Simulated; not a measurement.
Settings compared: ThSb2

The command:

```bash
dft run input.yaml --threads 1 --pin off --max-ram 2560MiB --backend cpu --events-out ev --progress --plain --runs-dir out
```

input.yaml:

```yaml
crystal:
  lattice:
    - [4.405862, 0.0, 0.0]
    - [0.0, 4.405862, 0.0]
    - [0.0, 0.0, 9.246272]
  atoms:
    - { symbol: Sb, position: [0.0, 0.0, 0.0] }
    - { symbol: Sb, position: [0.5, 0.5, 0.0] }
    - { symbol: Sb, position: [0.5, 0.0, 0.64] }
    - { symbol: Sb, position: [0.0, 0.5, 0.36] }
    - { symbol: Th, position: [0.5, 0.0, 0.28] }
    - { symbol: Th, position: [0.0, 0.5, 0.72] }
  symmetry: { tolerance: 0.0003 }
kpoints:
  mp_grid: { grid: [4, 4, 2], shift: [0, 0, 0] }
magnetization:
  spin_polarized: false
scf:
  occupations: { method: cold, width: 0.0382 }
hamiltonian:
  pseudopotentials: { kind: paw }
  xc: pbe
basis:
  ecutwfc: 420
output:
  forces: true
  stress: true
  eigenvalues: true
```

Origin of the cell: a known structure type with other elements, at an estimated volume, so it need not be a known compound.

Output of this run (shortened):

```
Pseudopotentials: kind: paw
Pseudopotential: Sb, paw, valence charge 15, recommended cutoff 420 eV (normal), Sb.paw
Pseudopotential: Th, paw, valence charge 12, recommended cutoff 420 eV (normal), Th.paw
Functional definition: PBE
  exchange = pbe_x(kappa = kappa, mu = beta*pi^2/3)
  correlation = pbe_c(beta = beta)
Crystal: 6 atoms, lattice volume = 179.485 Å³
Basis set: ecut = 420 eV, 3535 PW (Γ), exchange–correlation on 60×60×128 points (8 copies of the dense FFT grid, shifted against one another)
Bands: 51, of which v1, the nominal top of the filled ones, is band 42 counted from 1 (41 counted from 0)
Symmetry: 16 space group operations
Space group: P4/nmm (ITA 129), of the structure as read, at distance tolerance 1.7e-3 Å
k-points: 12 of 32
[… 4 lines left out …]
Initial density: superposition of atomic densities (neutral atoms: chi_scale 0, normalization atom), corrected by the library's trained network
Functional: x = pbe(κ = 0.804, μ = 0.219515), c = pbe(β = 0.066725)
SCF iter   1: F=—  HF=-52409.980267 eV  Δρ=5.42e-3  dr2=1.97e-2  defer=2
SCF iter   2: F=—  HF=-52409.988704 eV  S|Δr|=    0.00e0  Δρ=3.11e-3  dr2=5.75e-3  defer=13
SCF iter   3: F=—  HF=-52409.995155 eV  S|Δr|=    0.00e0  Δρ=6.88e-4  dr2=7.70e-4  defer=11
SCF iter   4: F=—  HF=-52409.995182 eV  S|Δr|=    0.00e0  Δρ=1.93e-4  dr2=6.37e-5  defer=11
SCF iter   5: F=—  HF=-52409.995131 eV  S|Δr|=    0.00e0  Δρ=3.25e-5  dr2=1.60e-6  defer=11
SCF iter   6: F=—  HF=-52409.995132 eV  S|Δr|=    0.00e0  Δρ=1.36e-5  dr2=5.61e-7  defer=11
SCF iter   7: F=-52409.995132 eV  HF=-52409.995132 eV  S|Δr|=    0.00e0  Δρ=4.23e-6  dr2=3.03e-8
SCF 1 converged in 7 iterations: F = -52409.995132 eV  dr2 = 3.03e-8
SCF converged after 7 iterations
Stability not checked: this state was not tested for a lower state beside it, because cold or Methfessel-Paxton smearing, or corrected tetrahedra, fill the levels in a way that the test cannot read (fill_not_monotonic; […]
Free energy (F): -52409.995132 eV
Harris-Foulkes:  -52409.995132 eV  (|F-HF|=1.96e-8)
Internal energy: -52409.995311 eV  (E = F + TS)
E sigma→0 (E₀):  -52409.995192 eV
Entropy (-TS):   0.000180 eV (0.030 meV/atom)
Fermi energy:    12.264314 eV
--- Per-component energies (eV) ---
  E_band       = -598.857043
  E_kinetic    = 1279.200532
  E_local      = -7015.698568  (includes V_loc(G=0)·N_el)
  E_nonlocal   = 1770.313539
  E_hartree    = 3093.814600
  E_xc         = -1331.429571
  E_vxc        = -740.427365  (∫ρ·V_xc dr)
  E_paw        = -42403.975937  (= ΣΔE_a)
  E_vpaw       = -2079.885953  (= ΣTr[D̂ρ^β])
  E_aug_tail   = -0.000007  (compensation charges beyond the density's cutoff)
  E_ewald      = -7802.219900
  E_smearing   = 0.000180  (= −TS)
  Σ components = -52409.995132   (vs F -52409.995132, Δ=0.00e0)
--- Forces (eV/Å), atoms counted from 1 ---
  atom   1  Sb    -0.000000     0.000000     0.000000
  atom   2  Sb    -0.000000     0.000000    -0.000000
  atom   3  Sb     0.000000     0.000000    -0.267729
  atom   4  Sb     0.000000     0.000000     0.267729
  atom   5  Th    -0.000000     0.000000    -0.055149
  atom   6  Th    -0.000000     0.000000     0.055149
  max |Σ_I F_I| component: 0.0 eV/Å
--- Stress (GPa, compression-positive) ---
        0.000212       0.000000       0.000000
        0.000000       0.000212       0.000000
        0.000000       0.000000      -0.776247
  P = ⅓ Tr σ = -0.2586 GPa (-2.586 kbar)
```

The same input was run again with these changes:

1. `hamiltonian.hubbard` default → { sites: [{ species: Th, l: f, u_eff: 6.0 }], double_counting: fll }
2. `kpoints.mp_grid.grid` [4, 4, 2] → [3, 3, 1]; `hamiltonian.pseudopotentials` { kind: paw } → { kind: paw, source: jth }
3. `scf.occupations.method` cold → gaussian; `scf.occupations.width` 0.0382 → 0.15; `accuracy` default → high
4. `kpoints.mp_grid.grid` [4, 4, 2] → [3, 3, 1]; `scf.occupations.width` 0.0382 → default; `scf.occupations.method` cold → tetrahedron_uncorrected

```csv
run,end,SCF iterations,P (GPa),max force component (eV/Å),gap on mesh (eV),moment (μB),ΔE(σ→0) (meV/atom)
base,converged,7,-0.26,0.268,none,–,0
1,converged,9,2.13,0.664,none,–,–
2,input refused,0,–,–,–,–,–
3,converged,11,-0.26,0.221,none,–,-0.38
4,SCF not converged,100,–,–,–,–,–
```

Energies are compared only where functional, datasets, charge and starting cell are the same.

Caveats of the base run: no spin-orbit coupling, though heavy elements are present; the k mesh is coarse if the cell is a metal.

The base run took 14 s on 1 thread of Arm Neoverse N1 (shared host), peak memory 0.44 GiB, from the program's own first density.
